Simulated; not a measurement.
Computed with DFT PBE, scalar-relativistic, plane waves, PAW. All cells share a 420 eV cutoff and Γ-centred k meshes spaced at most about 0.3 Å⁻¹ (about 0.25 or finer for metals, 2π included). No spin polarisation.

These are static total energies at zero pressure.

**Question.** Which of these relaxed structures of Li3ZrN2 is the lowest in energy?
A.

```
Li Zr N
1.0
     3.18232    0.00000    0.00000
     0.00000    3.18232    0.00000
     0.00000    0.00000    8.64704
Li Zr N
3 1 2
Direct
  0.00000 0.00000 0.88590
  0.00000 0.00000 0.37423
  0.50000 0.50000 0.59259
  0.50000 0.50000 0.15741
  0.00000 0.00000 0.11121
  0.50000 0.50000 0.37866
```

B.

```
Li Zr N
1.0
     4.84343    0.00000    0.00000
     0.00000    3.39212    0.00000
    -0.05352    0.00000    4.85792
Li Zr N
3 1 2
Direct
  0.20360 0.50000 0.77347
  0.66672 0.00000 0.69898
  0.32248 0.00000 0.32180
  0.82522 0.50000 0.21011
  0.50641 0.50000 0.47608
  0.97557 0.00000 0.01956
```

C.

```
Li Zr N
1.0
     1.77946    1.02737    5.20289
    -1.77946    1.02737    5.20289
     0.00000   -2.05474    5.20289
Li Zr N
3 1 2
Cartesian
  -0.8897 0.5137 2.6014
  0.8897 0.5137 2.6014
  0.0000 -1.0274 2.6014
  0.0000 0.0000 0.0000
  0.0000 0.0000 9.1537
  0.0000 0.0000 6.4550
```

D.

```
Li Zr N
1.0
     3.07170    1.77345    2.69895
    -3.07170    1.77345    2.69895
     0.00000   -3.54689    2.69895
Li Zr N
3 1 2
Direct
  0.50000 0.50000 0.00000
  0.00000 0.50000 0.50000
  0.50000 0.00000 0.50000
  0.00000 0.00000 0.00000
  0.74794 0.74794 0.74794
  0.25206 0.25206 0.25206
```

E.

```
Li Zr N
1.0
     3.62155    0.00000    0.00000
     0.00000    3.62155    0.00000
     0.00000    0.00000    5.20054
Li Zr N
3 1 2
Direct
  0.50000 0.50000 0.00000
  0.50000 0.50000 0.50000
  0.00000 0.00000 0.50000
  0.00000 0.00000 0.00000
  0.00000 0.50000 0.22554
  0.50000 0.00000 0.77446
```

**Answer.** A. The next of these, E, lies 78 meV/atom higher. Forms: A P4mm; E P-4m2; B Pm; D R-3m; C R-3m. Counting N atoms around Li and Zr (those within 1.25 times the shortest such distance or 1.15 times the sum of covalent radii, 1.27 where that leaves under three; a plus sign parts nearer from farther groups; a slash parts the counts of unlike sites): A has Li 1/5, Zr 1+4; E has Li 4, Zr 4; B has Li 1+2/3, Zr 3; D has Li 2, Zr 2; C has Li 4, Zr 6. All come from invented guesses.

The k mesh leaves some 4 meV/atom of noise in the energy of each metallic cell. Cells relaxed within their symmetry can be saddle points. Some structure types and database cells were kept out of the candidates from the start, so a known form may be missing.
